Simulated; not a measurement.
All numbers below come from DFT PBE, scalar-relativistic, plane waves, PAW. All cells share a 420 eV cutoff and Γ-centred k meshes spaced about 0.3 Å⁻¹ or finer (0.25 for metals, 2π included). No spin polarisation.

These are static total energies at zero pressure.

Compare these two cells of BaPt₄I, each relaxed at this level.

A.

```xyz
6
Lattice="5.0274 0.0000 0.0000 0.0000 5.0274 0.0000 0.0000 0.0000 6.2893" Properties=species:S:1:pos:R:3 pbc="T T T"
Ba    0.0000    0.0000    4.0810
Pt    2.5137    2.5137    2.1084
Pt    2.5137    0.0000    1.4932
Pt    0.0000    2.5137    1.4932
Pt    0.0000    0.0000    0.9931
I     2.5137    2.5137    4.9775
```

B.

```xyz
6
Lattice="5.9742 0.0000 0.0000 -2.9871 5.1738 0.0000 0.0000 0.0000 4.2868" Properties=species:S:1:pos:R:3 pbc="T T T"
Ba    0.0000    0.0000    0.0000
Pt    2.9871    1.7246    0.0000
Pt    4.4088    2.5454    2.1434
Pt    1.5654    2.5454    2.1434
Pt    2.9871    0.0829    2.1434
I     0.0000    3.4492    0.0000
```

Task: Which would you expect to be lower, and how large is the difference?

Result: B is lower, by 83 meV/atom. A has space group P4mm (No. 99), 26.5 Å³/atom and no gap on its mesh; B has space group P-6m2 (No. 187), 22.1 Å³/atom and no gap. Counting Ba or Pt atoms around I (for each partner element, those within 1.25 times its shortest distance or 1.15 times the sum of covalent radii, where it is the nearest in units of that sum or under 1.3; a plus sign parts groups by distance over the sum of covalent radii), A has I 5+1 and B has I 9+3. The denser one is the lower, and pressure would at first widen the difference. Both come from trial cells of a structure search.

These runs have no spin–orbit coupling, which can matter for I and Pt. A magnetic state wasn't ruled out in cells without spin, among them P4mm, P-6m2. Cells relaxed within their symmetry can be saddle points.

Wall time of the runs, where recorded: PBE cell relaxation (2 runs, 6 atoms), 2.3 to 4 min each on one thread; PBE phonon run, 5 min on 3 threads. They ran on Arm Neoverse V2. Launch command of the longest: `dft run input.yaml --threads 3 --pin off --max-ram 7680MiB --backend cpu --events-out ev --progress --plain --runs-dir out`. The times give a sense of scale, and aren't a controlled comparison. The hosts were shared, and the program was a development build.
